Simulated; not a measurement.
**CaI2: the cell at several levels of theory**

One table from this session's results is given with a row withheld; the runs are named, their logs left out.

The runs shown are made with an electronic-structure code. PAW datasets, plane waves, zero pressure. No spin polarisation. The prototype was imposed, so other structures may be more stable.

### The cell

In-plane lattice: a = 4.078 Å, b = 4.078 Å, γ = 120.0°; thickness between the outer nuclei 3.98 Å. Ca has 6 I at 3.08 Å; I has 3 Ca at 3.08 Å.

Structure file:

```cif
data_structure
_symmetry_space_group_name_H-M 'P 1'
_symmetry_Int_Tables_number 1
_cell_length_a 4.0775
_cell_length_b 4.0775
_cell_length_c 18.0000
_cell_angle_alpha 90.000
_cell_angle_beta 90.000
_cell_angle_gamma 120.000
_cell_volume 259.18
loop_
_atom_site_label
_atom_site_type_symbol
_atom_site_fract_x
_atom_site_fract_y
_atom_site_fract_z
_atom_site_occupancy
Ca1 Ca 0.33333 0.66667 0.50000 1
I1 I 0.66667 0.33333 0.61059 1
I2 I 0.66667 0.33333 0.38941 1
```
Periodic in the plane only; c spans the vacuum.

Set-up of the first run:

File input.yaml:

```yaml
crystal:
  lattice:
    - [4.07751534, 0.0, 0.0]
    - [-2.03875767, 3.5312318688, 0.0]
    - [0.0, 0.0, 18.0]
  atoms:
    - { symbol: Ca, position: [0.3333333333, 0.6666666667, 0.5] }
    - { symbol: I, position: [0.6666666667, 0.3333333333, 0.61058878] }
    - { symbol: I, position: [0.6666666667, 0.3333333333, 0.38941122] }
  periodic: [true, true, false]
kpoints:
  mp_grid: { grid: [6, 6, 1] }
hamiltonian:
  xc: pbe
scf:
  occupations: { method: fermi_dirac, width: 0.02 }
relax:
  f_tol: 0.005
  cell: {}
```

Among the steps run: Relaxation with PBE; Relaxation with r2SCAN; Relaxing with PBEsol; Relaxing with LDA; Relaxation with HSE06.

One of the session's tables, all rows but one given; the rest of the session is left out.

| level | a (Å) | area (Å²/atom) |
| --- | --- | --- |
| PBE | 4.377 | 5.531 |
| r2SCAN | ? | ? |
| PBEsol | 4.281 | 5.290 |
| LDA | 4.199 | 5.089 |
| HSE06 | 4.370 | 5.513 |

**Question.** Estimate the row for r2SCAN.

The run gave: a (Å): 4.360; area (Å²/atom): 5.487. In the column «a (Å)» it lies between PBEsol (4.281) and HSE06 (4.370).

The area runs from LDA (least) to PBE (most), a spread of 8.7 %, or 4.3 % in length if all axes shared it alike.

Caveats from the session: Warnings in the runs' records: band table not solved further, slab cell height set, xc potential rough in thin density.

Wall times with 3 atoms in the input: r2SCAN relaxation, 8.1 s; PBE relaxation, 13 s; PBEsol relaxation, 14 s; LDA relaxation, 15 s; HSE06 relaxation, 2.3 min. They ran on one NVIDIA H100 GPU, with 2 threads of AMD EPYC 7R13 (Zen 3). Each time covers all that its run computed. The hosts were shared, and the program was a development build.
